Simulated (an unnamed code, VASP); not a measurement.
**One calculation of In3Sb, two programs**

```
In Sb
1.0
    -3.08913    3.08913    3.08913
     3.08913   -3.08913    3.08913
     3.08913    3.08913   -3.08913
In Sb
3 1
Cartesian
  3.0891 0.0000 0.0000
  0.0000 3.0891 0.0000
  0.0000 0.0000 3.0891
  0.0000 0.0000 0.0000
```

Alike in both runs: functional PBE; k mesh 10 × 10 × 10; occupations gaussian, width 0.1 eV; no spin polarisation.

The unnamed code relaxed the structure, and its values are those at the end. VASP's run is a single point on that final structure, the one shown.

```csv
,VASP,unnamed code
version,VASP 6.6.1,unnamed code
potentials or method,"VASP PAW PBE potentials, release 64 (In_d, Sb)","scalar-relativistic, plane waves, PAW"
plane-wave cutoff (eV),520,420
valence electrons in the cell,44,54
```

```csv
,VASP,unnamed code,unnamed code less VASP
gap on the k mesh at the Fermi level (eV),none,none,-
pressure (GPa),0.0,0.0,0.00
```

A gap of «none» marks a metal or a gap that the smearing closes. The two sets of potentials don't hold the same shells in valence.

Spin-orbit coupling is left out, which matters for the levels of Sb.

Run times:

- unnamed code: 33 s of wall time on 1 thread of an Arm Neoverse V1, started by `dft run input.yaml --threads 1 --pin off --max-ram 2048MiB --backend cpu --events-out ev --progress --plain --runs-dir out`.

Each time is that of a single run on a shared host, so it is rough. The unnamed code's time covers its whole relaxation, of 3 steps. The unnamed code was a development build. These times show the scale of the cost.
